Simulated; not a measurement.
**BaHPb: forces and stress of a distorted cell**

System: BaHPb placed on the sites of a rock-salt lattice with a pair of atoms on one site, one site taken by a third element (a generated, not necessarily known, phase), then sheared and rattled, one atom being moved towards a neighbour.

PBE on all-electron LAPW: scalar relativity, no spin–orbit coupling, cores by Dirac's equation, point nucleus. Coarse mesh: 2×2×2 (half-step shift), σ = 0.15 eV (Fermi–Dirac). For a metal, stress, forces and moments on so few k-points can be far from the converged ones. On this fcc-type cell the shift lowers the mesh's symmetry. No spin polarisation. The cell's electron count is odd, so a run with spin could end lower. Labels count atoms in the order given.

Extended XYZ with forces in eV/Å (pressure in GPa):

```xyz
3
Lattice="-3.8469 -0.0493 3.8416 -0.1573 3.9408 3.6350 -3.7746 4.0750 0.0231" Properties=species:S:1:pos:R:3:forces:R:3 pbc="T T T" pressure=2.38
Ba   -4.0855    5.4010    3.3463   -1.5834    0.3947    0.1393
H    -7.7485    9.1223    6.5664    0.3683   -0.4274   -0.3818
Pb   -8.7764   10.2826    7.5629    1.2151    0.0327    0.2425
```

Stress (GPa; xx, yy, zz, yz, xz, xy; compression positive): 4.77, 2.73, -0.35, -0.41, 0.26, 2.30.

# Single point on BaHPb

System: BaHPb placed on the sites of a rock-salt lattice with a pair of atoms on one site, one site taken by a third element (a generated, not necessarily known, phase), then sheared and rattled.

Method as above, mesh 2×2×2 with shift 0.5, 0.5, 0.5. Spin-restricted. The cell's electron count is odd, so a run with spin could end lower.

Lattice vectors (Å):
```
-3.7530  0.0480  3.6731
-0.0903  3.7496  3.6308
-3.9730  4.0119 -0.1720
```

| atom | x | y | z (fractional) |
| --- | --- | --- | --- |
| Ba1 | 0.3340 | 0.4945 | 0.6464 |
| H2 | 0.7257 | 0.9130 | 0.0531 |
| Pb3 | 0.9154 | 0.1145 | 0.2481 |

Q: Give the forces on the atoms and the pressure.

A: 
| atom | Fx (eV/Å) | Fy (eV/Å) | Fz (eV/Å) |
| --- | --- | --- | --- |
| Ba1 | -0.487 | 0.961 | 0.343 |
| H2 | -0.477 | 0.454 | 0.319 |
| Pb3 | 0.964 | -1.414 | -0.663 |

Stress xx yy zz yz xz xy in GPa, positive in compression: -0.35 1.29 -0.23 -2.94 2.07 2.41.

* Pressure: 0.24 GPa
* Largest force: 1.835 eV/Å
